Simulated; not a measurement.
Computed with an electronic-structure code, DFT PBE, scalar-relativistic, plane waves, PAW. Settings: cutoff 420 eV, Γ-centred meshes spaced at most about 0.3 Å⁻¹, and about 0.25 Å⁻¹ or finer for metals (2π included), Gaussian smearing. No spin polarisation.

All energies are static (0 K, no zero-point motion).

Question: Order these relaxed structures of La₄YO by energy, lowest first, with the energy over the lowest of them.
A.

```xyz
6
Lattice="-4.3907 4.3907 2.3551 4.3907 -4.3907 2.3551 4.3907 4.3907 -2.3551" Properties=species:S:1:pos:R:3 pbc="T T T"
La    1.9261    5.2286    0.0000
La    2.4646   -0.8380    2.3551
La    3.5527    1.9261    0.0000
La    0.8380    2.4646    2.3551
Y     0.0000    0.0000    0.0000
O     0.0000    0.0000    2.3551
```

B.

```xyz
6
Lattice="3.7316 0.0000 0.0000 -1.8658 3.2317 0.0000 0.0000 0.0000 15.3188" Properties=species:S:1:pos:R:3 pbc="T T T"
La    1.8658    1.0772    9.0735
La    0.0000    2.1544    6.2453
La    1.8658    1.0772    2.8935
La    0.0000    2.1544   12.4253
Y     0.0000    0.0000    0.0000
O     0.0000    0.0000    7.6594
```

C.

```xyz
6
Lattice="-1.7317 1.7317 14.1585 1.7317 -1.7317 14.1585 1.7317 1.7317 -14.1585" Properties=species:S:1:pos:R:3 pbc="T T T"
La    0.0000    0.0000   11.3832
La    0.0000    0.0000   16.9339
La    0.0000    0.0000    5.7605
La    0.0000    0.0000   22.5566
Y     0.0000    0.0000    0.0000
O     0.0000    0.0000   14.1585
```

Answer: A (0 meV/atom), C (34 meV/atom), B (58 meV/atom). Forms: A I4/m; C I4/mmm; B P-3m1. Counting La or Y atoms around O (for each partner element, those within 1.25 times its shortest distance or 1.15 times the sum of covalent radii, where it is the nearest in units of that sum or under 1.3): A has O 6; C has O 6; B has O 6. All come from invented guesses.

For metals, differences of a few meV/atom aren't resolved. A magnetic state wasn't ruled out in cells without spin, among them I4/m, I4/mmm, P-3m1. Cells relaxed within their symmetry can be saddle points. Some types were kept out of the candidates beforehand, so the set may lack a known form.
